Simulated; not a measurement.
## Y, omega (AlB2-type): geometry optimisation

The calculation used DFT, RPBE, plane waves (420 eV) with PAW, scalar-relativistic. (PAW data from PBE, frozen cores regenerated.)

k-point mesh 7×7×9, Fermi-Dirac smearing 0.1 eV, no spin polarisation. Cell and atoms relax.

Starting structure:

```xyz
3
Lattice="5.7139 0.0000 0.0000 -2.8569 4.9484 0.0000 0.0000 0.0000 3.5026" Properties=species:S:1:pos:R:3 pbc="T T T"
Y     0.0000    0.0000    0.0000
Y     0.0000    3.2989    1.7513
Y     2.8569    1.6495    1.7513
```

Task: What cell does the relaxation end in?

Result: P6/mmm with a = 5.729 Å, c = 3.575 Å (c/a = 0.624); 33.87 Å³ per atom against 33.01 at the start (2.6 %).

Task: How much energy does the relaxation gain?

Result: 3.8 meV per atom.

Path of the relaxation (the plane waves are chosen anew near the end, which can shift the energy a little):

```
step  E − E(final) (meV/atom)  V (Å³/atom)  P (GPa)  max force (eV/Å)
   0                     3.80       33.012     0.94             0.000
   1                     0.10       33.867    -0.01             0.000
   2                     0.02       33.873    -0.01             0.000
   3                     0.00       33.873    -0.01             0.000
```

Run time: the RPBE relaxation behind this (3 atoms in its input) took 10 s of wall time on 2 threads of Intel Xeon Platinum 8259CL (Skylake/Cascade Lake). The host was shared, and the program was a development build.
